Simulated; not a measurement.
Computed with DFT PBE, scalar-relativistic, plane waves, PAW. Settings: cutoff 420 eV, Γ-centred meshes spaced at most about 0.3 Å⁻¹, and about 0.25 Å⁻¹ or finer for metals (2π included), Gaussian smearing. No spin polarisation.

Temperature and zero-point effects are left out.

Compare these two cells of TaW₂N₄, each relaxed at this level.

A. Space group I4/mmm (No. 139), tetragonal, a = 4.252 Å, c = 8.359 Å. Around Ta lie 6 N at 2.13–2.18 Å and 8 W at 2.98 Å; W is surrounded by 6 N at 2.09–2.13 Å and 4 Ta at 2.98 Å; N on a site of symmetry 4mm has 4 W at 2.13 Å and 1 Ta at 2.18 Å; around N on a site of symmetry mmm lie 2 W at 2.09 Å and 2 Ta at 2.13 Å.

B. Space group C2/m (No. 12), monoclinic, a = 11.288 Å, b = 2.986 Å, c = 5.112 Å, β = 113.7°. Ta has 6 N at 2.09–2.16 Å, 2 W at 2.81 Å and 2 Ta at 2.99 Å; W is surrounded by 6 N at 2.07–2.26 Å, 2 W at 2.65 Å and 1 Ta at 2.81 Å; around N on its first site lie 3 W at 2.07–2.14 Å and 1 Ta at 2.09 Å; around N on its second site lie 2 Ta at 2.16 Å and 3 W at 2.18–2.26 Å.

Question: Which would you expect to be lower, and how large is the difference?

Answer: B is lower, by 23 meV/atom. A has space group I4/mmm (No. 139), 10.8 Å³/atom and no gap on its mesh; B has space group C2/m (No. 12), 11.3 Å³/atom and no gap. The lower one is the more open, so pressure narrows the difference. Both come from invented guesses. The lowest form computed is the arrangement of A in a distorted form (C2/m), 36 meV/atom below it.

For metals, differences of a few meV/atom aren't resolved. These runs have no spin–orbit coupling, which can matter for Ta and W. A magnetic state wasn't ruled out in cells without spin, among them I4/mmm, C2/m. Cells relaxed within their symmetry can be saddle points. Some structure types and database cells were kept out of the candidates from the start, so a known form may be missing.
